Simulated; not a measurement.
All numbers below come from an electronic-structure code, DFT PBE, scalar-relativistic, plane waves, PAW. Settings: cutoff 420 eV, Γ-centred meshes spaced at most about 0.3 Å⁻¹, and about 0.25 Å⁻¹ or finer for metals (2π included), Gaussian smearing. Spin is collinear in cells that carry moments; the others ran without spin or lost their moments.

Each guess is relaxed in cell and atoms at zero pressure, on a coarse mesh first where it starts far from rest and then on a converged one. The steps can't lower the symmetry of the start, but it can rise. Energies are static (0 K, no zero-point motion).

Two unrelaxed guesses for Si2NF2:

Guess 1.

Space group P4/mmm (No. 123). a = 4.116 Å, b = 4.116 Å, c = 4.009 Å, α = 90.00°, β = 90.00°, γ = 90.00°
```csv
atom,site,symmetry,x,y,z
Si,2g,4mm,0.0000,0.0000,0.7797
N,1d,4/mmm,0.5000,0.5000,0.5000
F,2e,mmm.,0.0000,0.5000,0.5000
```

Guess 2.

Space group I4/mmm (No. 139). a = 3.698 Å, b = 3.698 Å, c = 9.077 Å, α = 90.00°, β = 90.00°, γ = 90.00°
| atom | site | symmetry | x | y | z |
| --- | --- | --- | --- | --- | --- |
| Si | 4e | 4mm | 0.5000 | 0.5000 | 0.1235 |
| N | 2a | 4/mmm | 0.0000 | 0.0000 | 0.0000 |
| F | 4d | -4m2 | 0.5000 | 0.0000 | 0.2500 |

Question: Which guess leads to the lower structure, and by how much?

Answer: Guess 2 ends lower, by 1.05 eV/atom. Guess 1: P4/mmm at 13.6 Å³/atom → P4/mmm at 21.6 Å³/atom; Guess 2: I4/mmm at 12.4 Å³/atom → I4/mmm at 11.1 Å³/atom. The shortest distance is 2.27 Å (Si–Si) in the end of guess 1 and 2.21 Å (Si–F) in the end of guess 2. The end of guess 1 and the end of guess 2 both hold Si–Si pairs. End of guess 1. Conventional cell: a = 4.599 Å, c = 5.099 Å. Si has 1 Si at 2.27 Å, 4 F at 2.56 Å and 1 Si at 2.83 Å; N is surrounded by 4 F at 2.30 Å (long against the sum of covalent radii); F has 2 N at 2.30 Å and 4 Si at 2.56 Å (long against the sum of covalent radii). End of guess 2. Conventional cell: a = 3.211 Å, c = 10.780 Å. Si is surrounded by 4 F at 2.21 Å, 1 Si at 2.36 Å and 4 N at 2.56 Å; N is surrounded by 8 Si at 2.56 Å (long against the sum of covalent radii); around F lie 4 Si at 2.21 Å and 4 F at 2.27 Å.

Ends held by symmetry can be saddle points. Neither end is the lowest form computed: that has space group P-3m1 (No. 164) and lies 0.50 eV/atom below the better end. Weakly bound directions are ill-defined at this level, which has no dispersion term (P4/mmm), and this can change margins and order among such cells. In I4/mmm an odd number of electrons in the primitive cell allows no gap without spin; a larger cell or a magnetic state could open one. A magnetic state wasn't ruled out in cells without spin, among them I4/mmm. Another magnetic order may lie lower. Some structure types and database cells were kept out of the candidates from the start, so a known form may be missing.
